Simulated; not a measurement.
**Energy, volume and coordination in TaGe3W2**

These are results of DFT PBE, scalar-relativistic, plane waves, PAW, not measurements. All cells share a 420 eV cutoff and Γ-centred k meshes spaced at most about 0.3 Å⁻¹ (about 0.25 or finer for metals, 2π included). No spin polarisation.

All energies are static (0 K, no zero-point motion). Rows are sorted by volume; energies count from the lowest form computed. Coordination counts Ge atoms around Ta and W (those within 1.25 times the shortest such distance or 1.15 times the sum of covalent radii, 1.27 where that leaves under three; the shortest distance is added where it exceeds 1.18 times the sum of covalent radii; a slash parts the counts of unlike sites). The table shows 6 of 10 forms computed.

```tsv
row	form	source	atoms	coordination	V (Å³/atom)	gap on mesh (eV)	ΔE (meV/atom)
1	P6_3/mcm	invented	12	Ta 6, W 6	16.3	0	0
2	Cmcm	invented	12	Ta 7, W 7	16.4	0	119
3	P4/mmm	invented	6	Ta 2, W 5	16.6	0	56
4	P4mm	invented	6	Ta 4, W 5/8	16.8	0	?
5	Cmmm	invented	6	Ta 6, W 6	19.0	0	31
6	P4/mmm	invented	6	Ta 6, W 2/8 from 3.5 Å	22.3	0	714
```

The cell of row 4:

```
Ta Ge W
1.0
     3.53427    0.00000    0.00000
     0.00000    3.53427    0.00000
     0.00000    0.00000    8.07864
Ta Ge W
1 3 2
Direct
  0.00000 0.00000 0.59354
  0.50000 0.00000 0.00317
  0.00000 0.50000 0.00317
  0.50000 0.50000 0.40188
  0.50000 0.50000 0.74728
  0.00000 0.00000 0.25096
```

Problem. How far above the lowest form does the open row lie?

Solution. 149 meV/atom, which puts it above row 2 and below row 6. Counting Ge atoms around Ta and W, row 4 has Ta 4, W 5/8 and the lowest form (row 1) has Ta 6, W 6. Row 4 holds Ge–Ge nets (shortest 2.50 Å); in the lowest form (row 1) the shortest Ge–Ge distance is 3.10 Å.

An observed structure of this formula, if there is one, may be missing.

These runs have no spin–orbit coupling, which can matter for Ta and W. Even the lowest of the cells shown lies +0.12 eV/atom against the elements. Cells relaxed within their symmetry can be saddle points. Some structure types and database cells were kept out of the candidates from the start, so a known form may be missing.
